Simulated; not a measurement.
Level of theory: DFT PBE, scalar-relativistic, plane waves, PAW. Cutoff 420 eV, Γ-centred meshes of about 0.25 Å⁻¹ or finer for metals and 0.3 Å⁻¹ for insulators (2π included), Gaussian smearing. No spin polarisation.

Temperature and zero-point effects are left out.

Two relaxed structures of Si₄Ge₃:

A.

```
Si Ge
1.0
     5.22024    3.01391    3.22449
    -5.22024    3.01391    3.22449
     0.00000   -6.02782    3.22449
Si Ge
8 6
Direct
  0.15358 0.01881 0.44062
  0.84642 0.98119 0.55937
  0.44062 0.15358 0.01881
  0.55937 0.84642 0.98119
  0.01881 0.44062 0.15358
  0.98119 0.55937 0.84642
  0.87673 0.87673 0.87673
  0.12327 0.12327 0.12327
  0.73813 0.30271 0.59507
  0.26187 0.69729 0.40493
  0.40493 0.26187 0.69729
  0.59507 0.73813 0.30271
  0.69729 0.40493 0.26187
  0.30271 0.59507 0.73813
```

B.

```
Si Ge
1.0
     1.83484    1.05935   10.73309
    -1.83484    1.05935   10.73309
     0.00000   -2.11870   10.73309
Si Ge
4 3
Cartesian
  0.0000 0.0000 13.6411
  0.0000 0.0000 18.5581
  0.0000 0.0000 9.0905
  0.0000 0.0000 23.1088
  0.0000 0.0000 0.0000
  0.0000 0.0000 4.4846
  0.0000 0.0000 27.7147
```

Problem. Which is lower in energy, and by how much?

Solution. A is lower, by 297 meV/atom. A has Si and Ge ordered on diamond sites, space group R-3 (No. 148), 21.7 Å³/atom and a gap of 0.71 eV on its mesh; B has space group R-3m (No. 166), 17.9 Å³/atom and no gap. Counting Ge atoms around Si (those within 1.25 times the shortest such distance or 1.15 times the sum of covalent radii; a plus sign parts nearer from farther groups; the shortest distance is added where it is long for a bond; a slash parts the counts of unlike sites), A has Si 2/6+9 from 3.9 Å and B has Si 3. The lower one is the more open, so pressure narrows the difference. Both come from trial cells of a structure search.

Kohn–Sham gaps at this level usually fall short of measured ones. With atoms moved at random, A came back. B had no clear such test and can be a saddle point.

Run times: of two of the runs behind this (PBE cell relaxation; inputs of 7 to 14 atoms), the shorter needed 4.3 min of wall time and the longer 4.8 min, on one thread of Intel Xeon Platinum 8259CL (Skylake/Cascade Lake). Launch command: `dft run input.yaml --threads 1 --pin off --max-ram 2560MiB --backend cpu --events-out ev --progress --plain --runs-dir out`. The hosts were shared with other jobs. The program was a development build.
